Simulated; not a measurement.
Space group P3m1 (No. 156). a = 4.046 Å, b = 4.046 Å, c = 6.660 Å, α = 90.00°, β = 90.00°, γ = 120.00°
```
atom  site  symmetry       x       y       z
  Al    1a       3m.  0.0000  0.0000  0.4988
  Ga    1c       3m.  0.6667  0.3333  0.0008
  As    1c       3m.  0.6667  0.3333  0.3754
  As    1a       3m.  0.0000  0.0000  0.8731
```

Equation of state of this AlGaAs2 structure (not necessarily the ground state), with shape and atoms relaxed at each volume where symmetry leaves them free. Level of theory: DFT PBE, scalar-relativistic, plane waves, PAW.

Settings: cutoff 420 eV, Γ-centred mesh 12×12×4 on the computed 4-atom cell, Gaussian smearing of 0.02 eV; no spin polarisation.

```
V (Å³/atom)  E − E(largest V) (meV/atom)  P (GPa)  gap on mesh (eV)
     20.767                        46.41    10.89              1.22
     21.475                         6.08     7.46              1.07
     22.183                       -20.29     4.56              0.91
     22.891                       -34.84     2.09              0.76
     23.599                       -39.35     0.01              0.60
     24.307                       -35.36    -1.76              0.45
     25.015                       -24.19    -3.26              0.30
     25.959                         0.00    -4.89              0.11
```

Fit a third-order Birch–Murnaghan equation, E = E0 + (9V0B0/16)·[(x − 1)³B0' + (x − 1)²(6 − 4x)] with x = (V0/V)^(2/3), to E(V).

V0 = 23.60 Å³/atom, B0 = 64 GPa, B0' = 4.5.

The cell was found from a structure generator's guess, not taken from experiment.

One of the runs behind this, the PBE cell relaxation (4 atoms in its input), needed 30 s on one thread of Intel Xeon Platinum 8488C (Sapphire Rapids), with a peak memory of 0.5 GiB. Launch command: `dft run input.yaml --threads 1 --pin off --max-ram 3072MiB --backend cpu --events-out ev --progress --plain --runs-dir out`. The host was shared, so the time is rough. The program was a development build.
